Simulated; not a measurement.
The cell is a 12-atom cell of Hf3TiO8 built on the anatase structure (relaxed group Cm); cell and atoms were relaxed with r2SCAN. The symmetry is Cm (No. 8, monoclinic); conventional cell a = 11.041 Å, b = 3.950 Å, c = 7.866 Å, β = 110.8°, 13.36 Å³ an atom. Ti has 6 O at 1.92–2.02 Å; Hf has 6 O at 2.03–2.13 Å; O has 3 Hf at 2.03–2.13 Å; O has 1 Ti at 2.02 Å and 2 Hf at 2.03 Å; O has 1 Ti at 1.98 Å and 2 Hf at 2.09–2.11 Å; O has 3 Hf at 2.04–2.12 Å; Hf has 6 O at 2.03–2.12 Å; Hf has 6 O at 2.03–2.20 Å (further sites aren't listed).

```
Ti Hf O
1.0
     5.51990   -1.97495    0.06274
     5.51990    1.97495    0.06274
    -2.87369    0.00000    7.32271
Ti Hf O
1 3 8
Direct
  0.00268 0.00268 0.99791
  0.24383 0.24383 0.36993
  0.99713 0.99713 0.50116
  0.25762 0.25762 0.88017
  0.45002 0.45002 0.47590
  0.19807 0.19807 0.09636
  0.03983 0.03983 0.26297
  0.79215 0.79215 0.39697
  0.46388 0.46388 0.98125
  0.20026 0.20026 0.60301
  0.04431 0.04431 0.78042
  0.81022 0.81022 0.90394
```

3 runs of the program on this cell differ in the functional (and in the settings that go with it). Levels are in eV from each run's valence top; v1 is the last filled band, c1 the first empty one.

Run A, mean stress 0.0 GPa (compression positive):

| point | v5 | v3 | v1 | c1 | c2 | c3 |
| --- | --- | --- | --- | --- | --- | --- |
| Γ | -0.68 | -0.60 | -0.36 | 3.35 | 4.04 | 4.20 |
| C | -0.92 | -0.64 | -0.10 | 3.86 | 4.06 | 4.34 |
| Y₂ | -0.85 | -0.58 | -0.09 | 3.42 | 4.03 | 4.20 |
| M₂ | -0.72 | -0.49 | -0.40 | 3.63 | 3.96 | 3.98 |
| D | -0.80 | -0.55 | -0.10 | 3.85 | 3.89 | 4.38 |
| A | -0.75 | -0.54 | -0.36 | 3.61 | 3.97 | 4.03 |

Run B, mean stress -0.4 GPa (compression positive):

| point | v5 | v3 | v1 | c1 | c2 | c3 |
| --- | --- | --- | --- | --- | --- | --- |
| Γ | -0.72 | -0.64 | -0.37 | 4.54 | 5.35 | 5.52 |
| C | -0.97 | -0.68 | -0.10 | 5.17 | 5.35 | 5.67 |
| Y₂ | -0.90 | -0.61 | -0.09 | 4.64 | 5.35 | 5.51 |
| M₂ | -0.75 | -0.51 | -0.41 | 4.86 | 5.26 | 5.29 |
| D | -0.85 | -0.59 | -0.11 | 5.13 | 5.21 | 5.71 |
| A | -0.80 | -0.55 | -0.38 | 4.85 | 5.27 | 5.34 |

Run C, mean stress -0.3 GPa (compression positive):

| point | v5 | v3 | v1 | c1 | c2 | c3 |
| --- | --- | --- | --- | --- | --- | --- |
| Γ | -0.72 | -0.63 | -0.37 | 5.31 | 6.13 | 6.30 |
| C | -0.97 | -0.68 | -0.10 | 5.95 | 6.13 | 6.45 |
| Y₂ | -0.90 | -0.60 | -0.08 | 5.40 | 6.12 | 6.29 |
| M₂ | -0.75 | -0.50 | -0.41 | 5.63 | 6.03 | 6.06 |
| D | -0.85 | -0.58 | -0.11 | 5.91 | 5.99 | 6.49 |
| A | -0.79 | -0.55 | -0.38 | 5.62 | 6.04 | 6.12 |

**Question.** Match the runs to r2SCAN, HSE06, PBE0.

**Answer.** A is r2SCAN, B is HSE06, C is PBE0. In order of the gap: r2SCAN 3.35, HSE06 4.54, PBE0 5.31 eV. The stress vanishes for r2SCAN, which relaxed the cell.

Values at 0 K without nuclear motion; spin polarisation is off, and the phase may be a hypothetical one.

Spin-orbit coupling is left out, which matters wherever the heavy atoms make up the band edges.

The stress of a hybrid is loosely converged in these runs.

The meshes of the hybrids are coarse, so their gaps aren't converged to the digits shown.

Wall times with 12 atoms in the input: PBE band structure, 51 s; r2SCAN single point, 53 s; HSE06 single point, 74 s; PBE0 single point, 1.8 min; r2SCAN relaxation, 2.2 min; PBE relaxation, 4.6 min. They ran on one NVIDIA H100 GPU, with 2 threads of AMD EPYC 7R13 (Zen 3). Each time covers all that its run computed. The hosts were shared with other jobs. The program was a development build.
